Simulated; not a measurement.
The elements of this relaxed trial crystal are hidden behind letters.

```
lattice vectors (Å)
   3.5123    0.0000    0.0000
   0.0000    6.3776    0.0000
   0.0000    0.0000    8.4589
fractional positions
X 0.0000 0.5000 0.0000
Z 0.0000 0.0000 0.5000
Z 0.5000 0.5000 0.7432
Z 0.0000 0.0000 0.0000
Z 0.5000 0.5000 0.2568
Q 0.5000 0.0000 0.2543
Q 0.0000 0.5000 0.5000
Q 0.5000 0.0000 0.7457
```

The calculation used DFT PBE, scalar-relativistic, plane waves, PAW. Cutoff 420 eV, Γ-centred 10×6×4 mesh (8-atom cell), Gaussian smearing of 0.10 eV, no spin polarisation.

```
Space group                               : Pmmm (No. 47)
Conventional cell                         : a = 3.512 Å, b = 6.378 Å, c = 8.459 Å
Volume per atom                           : 23.69 Å³
Density                                   : 5.72 g/cm³
Formation energy                          : −0.21 eV/atom
Gap on the 10×6×4 mesh of the 8-atom cell : 0 eV (a metal)
```

Energies are uncorrected and count from the elements' standard states at the same level.

Question: X is a p-block element of period 5, Z is a d-block element of period 5 and Q is a p-block element of period 3. Which elements are they?

Answer: X = In, Z = Ag, Q = Cl, so the formula is InAg4Cl3. Density times volume gives a mean mass of 5.72 × 23.69/1.6605 = 81.6 u per atom, and this set has 81.6 u. Around In lie 4 Ag at 2.79 Å, 2 Ag at 3.19 Å and 2 In at 3.51 Å; Ag on a site of symmetry mmm is surrounded by 4 Cl at 2.72 Å, 2 Cl at 3.19 Å and 2 Ag at 3.51 Å; around Cl on a site of symmetry mm2 lie 4 Ag at 2.72–2.78 Å, 2 Ag at 3.19 Å and 2 Cl at 3.51 Å; 3 more sites not described. Other sets within the hints have nearly the same mass, so mass alone doesn't settle it; this one was computed.

Symmetry constrained the relaxation, so the result can be a saddle point. Another cell of the same search, in R3m, lies 159 meV/atom lower, so this cell isn't the stable form at this level.

Wall-clock times with 8 atoms in the input, where recorded: PBE single point (2 runs), 47 to 48 s each; PBE cell relaxation (3 runs), 64 s to 4.5 min each. They ran on one thread of Arm Neoverse V2. Launch command: `dft run input.yaml --threads 1 --pin off --max-ram 2560MiB --backend cpu --events-out ev --progress --plain --runs-dir out`. The times give a sense of scale, and aren't a controlled comparison. The hosts were shared with other jobs. The program was a development build.
